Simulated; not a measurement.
This guess for Nb₂Sn₂S is about to be relaxed.

```
Nb Sn S
1.0
     4.55551    0.00000    0.00000
     0.00000    4.55551    0.00000
     0.00000    0.00000    6.13635
Nb Sn S
2 2 1
Direct
  0.00000 0.50000 0.50000
  0.50000 0.00000 0.50000
  0.50000 0.50000 0.19907
  0.50000 0.50000 0.80093
  0.00000 0.00000 0.00000
```

Theory: DFT PBE, scalar-relativistic, plane waves, PAW. Cutoff 420 eV, Gaussian smearing, Γ-centred meshes. Cell and atoms relax first on a coarse mesh and then on a finer one. In between, the cell is made exact in the group found at 0.06 Å. In metals the finer mesh still leaves noise of several meV/atom or more. The steps can't lower the symmetry of their start. No spin polarisation.

A guess keeps its type if space group and coordination stay and the shape of the cell changes little (axis ratios within about 15 %, angles within 6°); the volume may change.

Question: Will the relaxed cell still be of the starting type?

Answer: It doesn't keep its type. The symmetry stays P4/mmm (No. 123). The volume per atom shrinks by 12.4 %, from 25.5 to 22.3 Å³. The shortest distance goes from 2.44 Å (Sn–Sn) to 2.62 Å (Nb–Nb). The ratio c/a of the conventional cell changes by a factor of 1.63. Counting neighbours within 15 % of an atom's shortest distance, the start has Nb 8, S 16, Sn 1 and the end Nb 4, S 8, Sn 9. In detail, at the end Nb is surrounded by 4 Nb at 2.62 Å and 4 Sn at 3.07 Å; around Sn lie 4 Nb at 3.07 Å, 4 S at 3.08 Å, 1 Sn at 3.23 Å and 4 Sn at 3.70 Å; S is surrounded by 8 Sn at 3.08 Å and 4 S at 3.70 Å.

```
CELL_PARAMETERS angstrom
3.70254 0.00000 0.00000
0.00000 3.70254 0.00000
0.00000 0.00000 8.13561
ATOMIC_POSITIONS crystal
Nb 0.00000 0.50000 0.50000
Nb 0.50000 0.00000 0.50000
Sn 0.50000 0.50000 0.19874
Sn 0.50000 0.50000 0.80126
S 0.00000 0.00000 0.00000
```

The last run used a 10×10×6 mesh (in the run's order of axes) for its 5-atom cell and Gaussian smearing of 0.10 eV. Symmetry constrained the relaxation, so the result can be a saddle point. Another cell of Nb2Sn2S relaxed alike, in P-3m1, lies 0.70 eV/atom lower, so this cell isn't the stable form at this level.

Wall times with 5 atoms in the input, where recorded: PBE single point (2 runs), 4.3 to 17 s each; PBE cell relaxation (3 runs), 49 s to 1.9 min each. They ran on one thread of Arm Neoverse V2. Launch command: `dft run input.yaml --threads 1 --pin off --max-ram 2560MiB --backend cpu --events-out ev --progress --plain --runs-dir out`. The times give a sense of scale, and aren't a controlled comparison. The hosts were shared, and the program was a development build.
